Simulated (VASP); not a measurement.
# CaSe: density of states

CaSe, Fm-3m (no. 225), 2 atoms in the cell. RevPBE; PAW potentials Se, Ca_sv (PBE set).

What the run is for: density of states.

## Input

INCAR.step1:
```
SYSTEM = CaSe
GGA      = RE             ! functional
ISMEAR   = 0              ! smearing method
SIGMA    = 0.03           ! smearing width, eV
LWAVE    = .False.        ! write WAVECAR
LCHARG   = .True.         ! write CHGCAR
NBANDS   = 24             ! bands
PREC     = Accurate       ! precision mode
LASPH    = .True.         ! aspherical terms in the spheres
LREAL    = .False.        ! projectors in reciprocal space
ALGO     = Normal         ! electronic algorithm
EDIFF    = 1E-6           ! SCF threshold, eV
NELM     = 120            ! most SCF steps
GGA_COMPAT= .False.      
ENCUT    = 520            ! plane-wave cutoff, eV
EFERMI   = MIDGAP        
```

INCAR.step2, as INCAR.step1 but for:
```
- ISMEAR = 0
- SIGMA = 0.03
- LCHARG = .True.
+ ISMEAR = -5
+ LCHARG = .False.
+ NEDOS = 4001
+ LORBIT = 11
+ EMIN = -13.383
+ EMAX = 11.617
+ ICHARG = 11
```

KPOINTS.step1:
```
k-points
0
Gamma
  7 7 7
```

KPOINTS.step2:
```
Automatic mesh
0
Gamma
  24 24 24
  0 0 0
```

POSCAR:
```
CaSe
1.0
    0.0000000000      2.9560000000      2.9560000000
    2.9560000000      0.0000000000      2.9560000000
    2.9560000000      2.9560000000      0.0000000000
Se Ca
1 1
Direct
    0.5000000000      0.5000000000      0.5000000000
    0.0000000000      0.0000000000      0.0000000000
```

Commands (each step's output is kept before the next begins):
```
cat potpaw_PBE.64/Se/POTCAR potpaw_PBE.64/Ca_sv/POTCAR > POTCAR
cp INCAR.step1 INCAR
cp KPOINTS.step1 KPOINTS
mpirun -np 1 vasp_std > vasp.out
cp INCAR.step2 INCAR
cp KPOINTS.step2 KPOINTS
mpirun -np 1 vasp_std > vasp.out
```

## Result

- Gap on the mesh (eV): 2.101
- Fermi level (eV): 3.586

VASP 6.6.1 took 202 s on 1 core (Intel Xeon Platinum 8124M @ 3.00GHz (Skylake/Cascade Lake)), a shared host.
